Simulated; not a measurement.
# Calculated field gradients at the nuclei for Ti₆Ge₅ at a changed volume

The cell is a refined structure from the COD, relaxed with PBE at fixed cell and then changed (volume scaled by 0.94, ions relaxed).

```cif
data_Ti6Ge5
_symmetry_space_group_name_H-M 'Ibam'
_symmetry_Int_Tables_number 72
_cell_length_a 7.7916
_cell_length_b 16.5697
_cell_length_c 5.1262
_cell_angle_alpha 90.000
_cell_angle_beta 90.000
_cell_angle_gamma 90.000
loop_
_atom_site_label
_atom_site_type_symbol
_atom_site_symmetry_multiplicity
_atom_site_Wyckoff_symbol
_atom_site_fract_x
_atom_site_fract_y
_atom_site_fract_z
Ti1 Ti 8 j 0.1127 0.1418 0.0000
Ti5 Ti 8 j 0.2427 0.4363 0.0000
Ti9 Ti 8 g 0.5000 0.8086 0.2500
Ge13 Ge 8 j 0.2984 0.2883 0.0000
Ge17 Ge 8 j 0.4026 0.0672 0.0000
Ge21 Ge 4 a 0.0000 0.0000 0.7500
```

One atom of each set is listed; the run and its k-mesh use a cell of 22 atoms with edges of 9.51, 9.51, 9.51 Å.

Computed with an electronic-structure code: DFT, PBE, plane waves and PAW, scalar-relativistic, 420 eV cutoff, Γ-centred 8×8×8 k-points, Fermi–Dirac smearing 0.05 eV.

Conventions: |V_zz| ≥ |V_yy| ≥ |V_xx|, η = (V_xx − V_yy)/V_zz, C_Q = eQV_zz/h.

49Ti: I = 7/2, Q = 247.0 mb; ⁷³Ge: I = 9/2, Q = -196.0 mb. Nuclear quadrupole moments: year-2017 set (Pyykkö).

(1) Which values are expected at the nuclei?

Answers

(1) 

```csv
site,atoms,first shell,V_zz (10²¹ V/m²),η,C_Q (MHz)
Ti1,4,"7 Ge at 2.57–2.90 Å, 7 Ti at 3.08–3.17 Å; also 3 Ti at 3.38–3.59 Å",2.04,0.46,12.2
Ti5,4,7 Ge at 2.45–2.80 Å; also 4 Ti at 3.08–3.11 Å,-2.43,0.69,-14.5
Ti9,4,"6 Ge at 2.54–2.68 Å, 2 Ti at 2.56 Å",2.69,0.95,16.1
Ge13,4,"9 Ti at 2.49–2.90 Å, 2 Ge at 2.96 Å",-11.71,0.60,55.5
Ge17,4,"7 Ti at 2.45–2.80 Å, 3 Ge at 2.70–2.98 Å; also 2 Ge at 3.40 Å",-11.35,0.13,53.8
Ge21,2,"2 Ge at 2.56 Å, 8 Ti at 2.60–2.82 Å",-10.09,0.93,47.8
```

At Ge17 V_zz points along its shortest bond, to Ti (within 11°).

The run finds no gap above 0.1 eV (a metal, or nearly one), so the gradients can move by 10 % or more with the k-mesh. At this changed cell the PBE pressure is 10 GPa. Where η is near 1 the sign of V_zz means little.

Cost: the run behind this (22 atoms in its input) took 5.4 min (wall time) on 4 threads of Arm Neoverse V2, with a peak memory of 4.6 GiB. Command: `dft run input.yaml --threads 4 --pin off --max-ram 8192MiB --backend cpu --events-out ev --progress --plain --runs-dir out`. The host was shared with other jobs. The program was a development build.
